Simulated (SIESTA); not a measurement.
A calculation with SIESTA 5.4.2 of TiS (native input, structure typed inline):

TiS.fdf

```
SystemName                      TiS
SystemLabel                     TiS
NumberOfSpecies                 2
NumberOfAtoms                   4
%block ChemicalSpeciesLabel
  1  22 Ti
  2  16 S
%endblock ChemicalSpeciesLabel

LatticeConstant                 1.0 Ang
%block LatticeVectors
     4.0453214600     0.0000000000     0.0000000000
    -2.0226607300     3.5033511500     0.0000000000
     0.0000000000     0.0000000000     5.6381877400
%endblock LatticeVectors
AtomicCoordinatesFormat         Fractional
%block AtomicCoordinatesAndAtomicSpecies
     0.0000000000     0.0000000000     0.0000000000  1  Ti
     0.0000000000     0.0000000000     0.5000000000  1  Ti
     0.3333333333     0.6666666667     0.2500000000  2  S
     0.6666666667     0.3333333333     0.7500000000  2  S
%endblock AtomicCoordinatesAndAtomicSpecies

%block kgrid.MonkhorstPack
    6   0   0  0.0
    0   6   0  0.0
    0   0   4  0.0
%endblock kgrid.MonkhorstPack
XC.Functional                   LDA
XC.Authors                      PW92
PAO.BasisSize                   SZP
PAO.EnergyShift                 0.002 Ry
Mesh.Cutoff                     800 Ry
Spin                            spin-orbit
%block DM.InitSpin
    1   0.000     0.00     0.00
    2   0.000     0.00     0.00
    3   0.000     0.00     0.00
    4   0.000     0.00     0.00
%endblock DM.InitSpin
WriteOrbMom                     true
DFTU.ProjectorGenerationMethod  1
%block DFTU.Proj
  Ti 1
  n=3 2
  5.00 0.00
  0.0
%endblock DFTU.Proj
DFTU.FirstIteration             true
OccupationFunction              FD
ElectronicTemperature           0.05 eV
MaxSCFIterations                200
SCF.MustConverge                false
SCF.Mixer.Method                Pulay
SCF.Mixer.Weight                0.1
SCF.Mixer.History               10
SCF.DM.Tolerance                5.0e-05
SCF.H.Tolerance                 1.0e-03 eV
WriteForces                     true
Charge.Mulliken                 end
%block ProjectedDensityOfStates
  EF -10.0 10.0 0.1 201 eV
%endblock ProjectedDensityOfStates
%block PDOS.kgrid.MonkhorstPack
    9   0   0  0.0
    0   9   0  0.0
    0   0   6  0.0
%endblock PDOS.kgrid.MonkhorstPack
```

Potentials or basis: PseudoDojo 0.4 standard (PBE files, fully relativistic), SZP (energy shift 0.002 Ry).

Command:

```bash
$ siesta TiS.fdf > TiS.out 2>&1
```

The cell comes from a database or a generator and needn't be the stable form of this composition.

**Question.** Write the same calculation in another form: ASE script, structure from a POSCAR.

**Answer.** As run:

File run.py:

```python
from ase.io import read
from ase.calculators.siesta import Siesta
from ase.units import Ry, GPa

atoms = read("POSCAR")

fdf = {
    'SCFMustConverge': False,
    'DM.InitSpin': ['  1   0.000     0.00     0.00', '  2   0.000     0.00     0.00', '  3   0.000     0.00     0.00', '  4   0.000     0.00     0.00'],
    'WriteOrbMom': 'true',
    'DFTU.ProjectorGenerationMethod': '1',
    'DFTU.Proj': ['Ti.1 1', 'n=3 2', '5.00 0.00', '0.0'],
    'DFTU.FirstIteration': 'true',
    'OccupationFunction': 'FD',
    'ElectronicTemperature': '0.05 eV',
    'MaxSCFIterations': '200',
    'SCF.Mixer.Method': 'Pulay',
    'SCF.Mixer.Weight': '0.1',
    'SCF.Mixer.History': '10',
    'SCF.DM.Tolerance': '5.0e-05',
    'SCF.H.Tolerance': '1.0e-03 eV',
    'WriteForces': 'true',
    'Charge.Mulliken': 'end',
    'Charge.Hirshfeld': 'end',
    'Charge.Voronoi': 'end',
    'SaveRho': 'true',
    'SaveElectrostaticPotential': 'true',
    'ProjectedDensityOfStates': ['EF -10.0 10.0 0.1 201 eV'],
    'PDOS.kgrid.MonkhorstPack': ['  9   0   0  0.0', '  0   9   0  0.0', '  0   0   6  0.0'],
}
calc = Siesta(
    label="TiS",
    command="siesta < PREFIX.fdf > PREFIX.out",
    pseudo_path="pseudos",
    pseudo_qualifier="",
    xc=('LDA', 'PW92'),
    basis_set="SZP",
    mesh_cutoff=800 * Ry,
    energy_shift=0.002 * Ry,
    kpts=[6, 6, 4],
    spin="spin-orbit",
    fdf_arguments=fdf,
)
atoms.calc = calc

print(f"energy = {atoms.get_potential_energy():.6f} eV")
free = atoms.get_potential_energy(force_consistent=True)
print(f"free energy = {free:.6f} eV")
print("forces (eV/A):")
print(atoms.get_forces(apply_constraint=False).round(6))
print("stress (GPa, Voigt order, tension positive):", (atoms.get_stress() / GPa).round(4))
```

POSCAR

```
TiS
1.0
    4.0453214600      0.0000000000      0.0000000000
   -2.0226607300      3.5033511500      0.0000000000
    0.0000000000      0.0000000000      5.6381877400
Ti S
2 2
Direct
    0.0000000000      0.0000000000      0.0000000000
    0.0000000000      0.0000000000      0.5000000000
    0.3333333333      0.6666666667      0.2500000000
    0.6666666667      0.3333333333      0.7500000000
```

Potentials or basis: PseudoDojo 0.4 standard (PBE files, fully relativistic), SZP (energy shift 0.002 Ry).

Launch:

```bash
$ python run.py
```

Both were run:

|  | native input, structure typed inline | ASE script, structure from a POSCAR |
| --- | --- | --- |
| Pressure | -7.3 GPa | -7.3 GPa |
| Band gap on the k mesh | none (metal or under the smearing width) | none (metal or under the smearing width) |
| Net moment | 0.00 μB per cell | 0.00 μB per cell |

Keys that steer only the numerical path or the files written may differ.

Caveat: the potentials were made for another functional, which shifts forces and pressure; the basis of atomic orbitals isn't converged, which shifts pressures, moduli and gaps.

Two timed runs behind this (inputs of 4 atoms) needed 10 min of wall time each, on one thread of Arm Neoverse V1. The hosts were shared, so the times are rough.
